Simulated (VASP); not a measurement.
## VASP 6.6.1 run: GaBi

INCAR

```
ISMEAR = -1
IBRION = 2
EDIFF = 1E-7
NELECT = 27.9
NELM = 120
LCHARG = .FALSE.
LREAL = .FALSE.
METAGGA = RSCAN
ENCUT = 600
NSW = 40
EDIFFG = -5E-3
LWAVE = .FALSE.
PREC = Accurate
NBANDS = 21
ISIF = 3
SIGMA = 0.02
LASPH = .TRUE.
```

KPOINTS

```
KPOINTS created by Atomic Simulation Environment
0
Gamma
6 6 6
0 0 0
```

POSCAR

```
Ga Bi
 1.0000000000000000
    -0.0000000000000000    3.2285644225715813    3.2285644225715813
     3.2285644225715813    0.0000000000000000    3.2285644225715813
     3.2285644225715813    3.2285644225715813    0.0000000000000000
 Ga  Bi
   1   1
Cartesian
  0.0000000000000000 -0.0000000000000000 -0.0000000000000000
  1.6142822112857904  1.6142822112857904  1.6142822112857904
```

The recommended PBE PAW datasets give the neutral cell 28 valence electrons.

Command

```
mpirun -np 1 vasp_std
```

Q: How does this run end, and what does it give?

A: It converged. Results: relaxed cell vector lengths 4.423, 4.423, 4.423 Å; relaxed cell volume 61.19 Å³.

OSZICAR

```
N       E                     dE             d eps       ncg     rms          rms(c)
DAV:   1     0.117943393673E+03    0.11794E+03   -0.15672E+04   696   0.193E+03
DAV:   2    -0.104359624773E+03   -0.22230E+03   -0.21788E+03   707   0.462E+02
DAV:   3    -0.126869717626E+03   -0.22510E+02   -0.22408E+02   772   0.139E+02
DAV:   4    -0.127587688656E+03   -0.71797E+00   -0.71753E+00   880   0.264E+01
DAV:   5    -0.127613352216E+03   -0.25664E-01   -0.25662E-01   831   0.459E+00    0.179E+00
DAV:   6    -0.123294840954E+03    0.43185E+01   -0.10682E+00   867   0.153E+01    0.109E+00
DAV:   7    -0.123297316450E+03   -0.24755E-02   -0.45074E-02   848   0.242E+00    0.637E-01
DAV:   8    -0.123304682396E+03   -0.73659E-02   -0.39110E-02   802   0.163E+00    0.143E-01
DAV:   9    -0.123303358475E+03    0.13239E-02   -0.90146E-03   821   0.144E+00    0.379E-02
DAV:  10    -0.123303453260E+03   -0.94785E-04   -0.45690E-04   870   0.224E-01    0.158E-02
...
  14 F= -.12338341E+03 E0= -.12338239E+03  d E =-.374139E-06
       N       E                     dE             d eps       ncg     rms          rms(c)
DAV:   1    -0.123383409709E+03   -0.48560E-06   -0.30525E-06   792   0.269E-02    0.236E-03
DAV:   2    -0.123383409670E+03    0.39267E-07   -0.21952E-07   381   0.811E-03
  15 F= -.12338341E+03 E0= -.12338239E+03  d E =-.807349E-06
       N       E                     dE             d eps       ncg     rms          rms(c)
DAV:   1    -0.123383410941E+03   -0.12323E-05   -0.12235E-05   812   0.537E-02    0.471E-03
DAV:   2    -0.123383410579E+03    0.36267E-06   -0.93151E-07   754   0.162E-02    0.213E-03
DAV:   3    -0.123383410505E+03    0.73924E-07   -0.36388E-07   632   0.874E-03
  16 F= -.12338341E+03 E0= -.12338239E+03  d E =-.164231E-05
```

```
ionic step  ΔE (meV/atom)  volume (Å³)  largest force (eV/Å)  pressure (GPa)  electronic steps
         1            0.0        67.31                 0.000           -3.78                16
         2          -38.1        59.87                 0.000            1.03                10
         3          -40.0        61.08                 0.000            0.04                10
         4          -40.0        61.20                 0.000           -0.04                 9
         5          -40.0        61.20                 0.000           -0.04                 2
         6          -40.0        61.20                 0.000           -0.05                 2
         7          -40.0        61.20                 0.000           -0.03                 2
        10          -40.0        61.20                 0.000           -0.04                 2
        11          -40.0        61.20                 0.000           -0.04                 2
        12          -40.0        61.20                 0.000           -0.04                 2
        13          -40.0        61.20                 0.000           -0.04                 2
        14          -40.0        61.20                 0.000           -0.04                 2
        15          -40.0        61.20                 0.000           -0.05                 2
        16          -40.0        61.19                 0.000           -0.02                 3
```

The cell is charged and sits in a uniform background.

On sound settings the PBEsol relaxation ends at 63.62 Å³.

Cost: the VASP run behind this (2 atoms in its input) took 4.4 min (wall time) on one MPI rank of Intel Xeon 6975P-C. The host was shared with other jobs, which can slow a run.
